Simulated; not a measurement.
The elements of this relaxed trial crystal are hidden behind letters.

```
lattice vectors (Å)
   3.4868    0.0000    0.0000
  -1.7434    3.0196    0.0000
   0.0000    0.0000   17.4499
fractional positions
X 0.0000 0.0000 0.5022
Z 0.0000 0.0000 0.0006
Z 0.3333 0.6667 0.8424
Z 0.6667 0.3333 0.6841
Z 0.3333 0.6667 0.3168
Z 0.6667 0.3333 0.1590
Q 0.3333 0.6667 0.9619
Q 0.6667 0.3333 0.8036
Q 0.0000 0.0000 0.6448
Q 0.3333 0.6667 0.4361
Q 0.6667 0.3333 0.2785
Q 0.0000 0.0000 0.1201
```

The calculation used an electronic-structure code, DFT PBE, scalar-relativistic, plane waves, PAW. The final run on the 12-atom cell used 420 eV, a Γ-centred 12×12×4 mesh, 0.10 eV smearing and no spin polarisation.

```
Space group                                 : P3m1 (No. 156)
Conventional cell                           : a = 3.487 Å, c = 17.450 Å
Volume per atom                             : 15.31 Å³
Density                                     : 4.80 g/cm³
Energy over the elements                    : +0.02 eV/atom
Gap on the 12×12×4 mesh of the 12-atom cell : 0 eV (the bands overlap slightly)
```

Energies are uncorrected and count from the elements' standard states at the same level.

Q: X is a p-block element of period 3, Z is a p-block element of period 2 and Q is a p-block element of period 4. Which elements are they?

A: X = Al, Z = B, Q = As, so the formula is AlB5As6. Density times volume gives a mean mass of 4.80 × 15.31/1.6605 = 44.3 u per atom, and this set has 44.2 u. Al is surrounded by 3 As at 2.32 Å and 1 As at 2.49 Å; B on its first site has 4 As at 2.09–2.12 Å; As on its first site has 4 B at 2.09–2.12 Å; 9 more sites not described. Other sets within the hints have nearly the same mass, so mass alone doesn't settle it; this one was computed.

The zero gap may come from the functional, which often closes small gaps, or the cell may be a true semimetal. Symmetry constrained the relaxation, so the result can be a saddle point. Another cell of AlB5As6 relaxed alike, in P-4m2, lies 21 meV/atom lower, so this cell isn't the stable form at this level.

Wall-clock times with 12 atoms in the input, where recorded: PBE single point, 14 s; PBE cell relaxation (4 runs), 98 s to 8.2 min each. They ran on one thread of AMD EPYC (Zen 3). Launch command: `dft run input.yaml --threads 1 --pin off --max-ram 2560MiB --backend cpu --events-out ev --progress --plain --runs-dir out`. This isn't a like-for-like benchmark. The hosts were shared, so the times are rough. The program was a development build.
